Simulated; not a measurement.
EuSe: band masses and rigid-band transport — the program, plane waves and PAW

Space group Fm-3m (No. 225), 2 atoms in the cell of the first input below: a = 4.369 Å, b = 4.369 Å, c = 4.369 Å, α = 60.00°, β = 60.00°, γ = 60.00°.

The cell was built from a prototype of a structure type listed for this compound, at its measured volume, taken without relaxation (pressure 0.8 GPa with this functional, without spin–orbit coupling). Functional: PBE+U (Eu 5 eV).

Spin–orbit coupling is left out. Kohn–Sham gap between the band edges found on a fine mesh: 0.55 eV. The bands are those of the ferromagnetic state at 0 K, though insulators whose moments sit on 4f shells alone mostly order under 100 K, far below the temperatures of the table. The two spin channels have gaps of 0.55 and 2.13 eV, so dilute carriers at an edge can fill one spin alone; the splitting of the conduction band averages out in a paramagnet.

Levels at points 0.012 Å⁻¹ about the band edges give the masses:

```yaml
crystal:
  lattice:
    - [0.0, 3.0890002107, 3.0890002107]
    - [3.0890002107, 0.0, 3.0890002107]
    - [3.0890002107, 3.0890002107, 0.0]
  atoms:
    - { symbol: Eu, position: [0.5, 0.5, 0.5], spin: 7.57 }
    - { symbol: Se, position: [0.0, 0.0, 0.0] }
basis:
  ecutwfc: 420
  ecutrho_ratio: 4
kpoints:
  mp_grid: { grid: [8, 8, 8] }
hamiltonian:
  xc: pbe
  hubbard: { sites: [{ species: Eu, l: f, u_eff: 5.0 }] }
scf:
  occupations: { method: gaussian, width: 0.05 }
  lower_state_search: "off"
output:
  forces: true
  stress: true
  eigenvalues: true
  populations: true
  hubbard: { sites: [{ species: Eu, l: f }] }
  eigenstates:
    kpoints:
      - [0.0, 0.0, 0.0]
      - [0.0, 0.005899556, 0.005899556]
      - [0.0, -0.005899556, -0.005899556]
      - [0.005899556, 0.0, 0.005899556]
      - [-0.005899556, 0.0, -0.005899556]
      - [0.005899556, 0.005899556, 0.0]
      - [-0.005899556, -0.005899556, 0.0]
      - [0.004171616, 0.004171616, 0.008343232]
      - [-0.004171616, -0.004171616, -0.008343232]
      - [0.004171616, 0.008343232, 0.004171616]
      - [-0.004171616, -0.008343232, -0.004171616]
      - [0.008343232, 0.004171616, 0.004171616]
      - [-0.008343232, -0.004171616, -0.004171616]
      - [0.00681222, 0.00681222, 0.00681222]
      - [-0.00681222, -0.00681222, -0.00681222]
      - [0.0, -0.5, -0.5]
      - [0.0, -0.494100444, -0.494100444]
      - [0.0, -0.505899556, -0.505899556]
      - [0.005899556, -0.5, -0.494100444]
      - [-0.005899556, -0.5, -0.505899556]
      - [0.005899556, -0.494100444, -0.5]
      - [-0.005899556, -0.505899556, -0.5]
      - [0.004171616, -0.495828384, -0.491656768]
      - [-0.004171616, -0.504171616, -0.508343232]
      - [0.004171616, -0.491656768, -0.495828384]
      - [-0.004171616, -0.508343232, -0.504171616]
      - [0.008343232, -0.495828384, -0.495828384]
      - [-0.008343232, -0.504171616, -0.504171616]
      - [0.00681222, -0.49318778, -0.49318778]
      - [-0.00681222, -0.50681222, -0.50681222]
    de_dk: true
    e_range: [-0.8766111836928, 0.8766111836914]
magnetization:
  spin_polarized: true
checkpoint:
  read: start.run
  write: ck
  compress: false
  write_wavefunctions: false
  write_every: 100000
```

```bash
dft run input.yaml --threads 4 --pin off --max-ram 9216MiB --backend cpu --events-out ev --progress --plain --runs-dir out
```

start.run is the saved state of an earlier run of the same cell.

Time: 2 s on 4 threads of Arm Neoverse V2, on a shared host, peak memory 0.44 GiB.

Edges at k = (0.000, 0.000, 0.000) and (0.000, -0.500, -0.500); masses in electron masses along fixed Cartesian directions (which need not be the axes of a valley), negative for hole-like bands, for at most the three nearest levels of the same spin at these k-points, within 0.3 eV:

```tsv
edge	band	from the edge (meV)	degeneracy	x	y	z	111
valence	1	0	3	-0.860	-0.860	-0.860	-0.525
valence	2	0	3	-0.860	-0.860	-0.860	-0.525
valence	3	0	3	-0.175	-0.175	-0.175	-0.236
conduction	1	0	1	1.145	0.181	0.181	0.252
```

These curvatures agree with the slopes at the same points. They hold at the edge alone, and further out the bands need not be parabolic. Degenerate bands can be warped: each is named by its order in energy along a direction and has no mass tensor of its own.

The states of the whole zone with their velocity products:

```yaml
crystal:
  lattice:
    - [0.0, 3.0890002107, 3.0890002107]
    - [3.0890002107, 0.0, 3.0890002107]
    - [3.0890002107, 3.0890002107, 0.0]
  atoms:
    - { symbol: Eu, position: [0.5, 0.5, 0.5], spin: 7.57 }
    - { symbol: Se, position: [0.0, 0.0, 0.0] }
basis:
  ecutwfc: 420
  ecutrho_ratio: 4
kpoints:
  mp_grid: { grid: [8, 8, 8] }
hamiltonian:
  xc: pbe
  hubbard: { sites: [{ species: Eu, l: f, u_eff: 5.0 }] }
scf:
  occupations: { method: gaussian, width: 0.05 }
  lower_state_search: "off"
output:
  forces: true
  stress: true
  eigenvalues: true
  populations: true
  hubbard: { sites: [{ species: Eu, l: f }] }
  states_by_energy: { minimum_broadening: 0.05 }
magnetization:
  spin_polarized: true
checkpoint:
  read: start.run
  write: ck
  compress: false
  write_wavefunctions: false
  write_every: 100000
```

```bash
dft run input.yaml --threads 4 --pin off --max-ram 9216MiB --backend cpu --events-out ev --progress --plain --runs-dir out
```

start.run is the saved state of an earlier run of the same cell.

Time: 87 s on 4 threads of Arm Neoverse V2 (shared host), peak memory 1.1 GiB.

From that table, at a constant relaxation time τ with Fermi–Dirac weights and rigid bands:

```json
{"T (K)": "600", "doping (cm⁻³)": "n 1e19", "μ − E_F (eV)": "0.242", "σ_xx/τ (10²⁰/Ω m s)": "0.00967", "S_xx (μV/K)": "-287", "Lorenz (10⁻⁸ V²/K²)": "1.88", "ħω_p,xx (eV)": "0.218"}
{"T (K)": "600", "doping (cm⁻³)": "p 1e19", "μ − E_F (eV)": "-0.194", "σ_xx/τ (10²⁰/Ω m s)": "0.00425", "S_xx (μV/K)": "358", "Lorenz (10⁻⁸ V²/K²)": "2.01", "ħω_p,xx (eV)": "0.144"}
{"T (K)": "600", "doping (cm⁻³)": "n 1e20", "μ − E_F (eV)": "0.423", "σ_xx/τ (10²⁰/Ω m s)": "0.0899", "S_xx (μV/K)": "-117", "Lorenz (10⁻⁸ V²/K²)": "2.09", "ħω_p,xx (eV)": "0.664"}
{"T (K)": "600", "doping (cm⁻³)": "p 1e20", "μ − E_F (eV)": "-0.338", "σ_xx/τ (10²⁰/Ω m s)": "0.0396", "S_xx (μV/K)": "178", "Lorenz (10⁻⁸ V²/K²)": "2.04", "ħω_p,xx (eV)": "0.440"}
{"T (K)": "600", "doping (cm⁻³)": "n 1e21", "μ − E_F (eV)": "0.886", "σ_xx/τ (10²⁰/Ω m s)": "0.685", "S_xx (μV/K)": "-45", "Lorenz (10⁻⁸ V²/K²)": "2.47", "ħω_p,xx (eV)": "1.832"}
{"T (K)": "600", "doping (cm⁻³)": "p 1e21", "μ − E_F (eV)": "-0.592", "σ_xx/τ (10²⁰/Ω m s)": "0.266", "S_xx (μV/K)": "78", "Lorenz (10⁻⁸ V²/K²)": "2.55", "ħω_p,xx (eV)": "1.140"}
{"T (K)": "900", "doping (cm⁻³)": "n 1e20", "μ − E_F (eV)": "0.396", "σ_xx/τ (10²⁰/Ω m s)": "0.0866", "S_xx (μV/K)": "-161", "Lorenz (10⁻⁸ V²/K²)": "2.06", "ħω_p,xx (eV)": "0.651"}
{"T (K)": "900", "doping (cm⁻³)": "p 1e20", "μ − E_F (eV)": "-0.284", "σ_xx/τ (10²⁰/Ω m s)": "0.0341", "S_xx (μV/K)": "241", "Lorenz (10⁻⁸ V²/K²)": "2.19", "ħω_p,xx (eV)": "0.408"}
{"T (K)": "900", "doping (cm⁻³)": "n 1e21", "μ − E_F (eV)": "0.872", "σ_xx/τ (10²⁰/Ω m s)": "0.681", "S_xx (μV/K)": "-66", "Lorenz (10⁻⁸ V²/K²)": "2.45", "ħω_p,xx (eV)": "1.825"}
{"T (K)": "900", "doping (cm⁻³)": "p 1e21", "μ − E_F (eV)": "-0.553", "σ_xx/τ (10²⁰/Ω m s)": "0.241", "S_xx (μV/K)": "116", "Lorenz (10⁻⁸ V²/K²)": "2.23", "ħω_p,xx (eV)": "1.086"}
```

2 rows with a Lorenz number over 3 are left out: with so small an uncorrected gap, carriers of both signs are excited across it there.

Task: Which of the dopings listed at 600 K has the largest power factor S²σ/τ along x?

Result: n 1e19: 0.79, p 1e19: 0.54, n 1e20: 1.2, p 1e20: 1.2, n 1e21: 1.4, p 1e21: 1.6 (10¹¹ W/m K² s), so p 1e21 cm⁻³, if τ is the same for all. The comparison of n with p holds for the ordered state alone: spin-split edges offer fewer states, which lowers S at a given doping.

Caveats: melting, decomposition and changes of phase at these temperatures weren't checked; no scattering is computed, and the gap isn't corrected; no spin-orbit coupling, which matters for these elements; state of the open shells carried from another run; the valence edge derives from the Eu 4f shell, which U places, so hole masses and p rows hang on U.

At each doping and temperature listed for both carriers, electrons give the larger σ/τ and holes the larger thermopower magnitude. The conduction minimum at X, largely Eu 5d, is heavy along the valley axis (1.145) but light across it (0.181). The three equivalent valleys restore cubic transport and let the light directions dominate conduction. At the valence edge, two of the three degenerate branches are heavier along x (-0.860), which raises the density of states and keeps the hole thermopower high. The light third branch suggests that Se 4p character is mixed into the 4f states, since an isolated 4f shell would give nearly flat bands.

The gap of 0.55 eV is well below the measured optical gap, probably because the semilocal functional with this U places the occupied 4f states too close to the 5d band. At 600 K the power factor still rises up to the highest doping for both carriers, so the calculation identifies the best listed entry but doesn't locate an optimum doping.
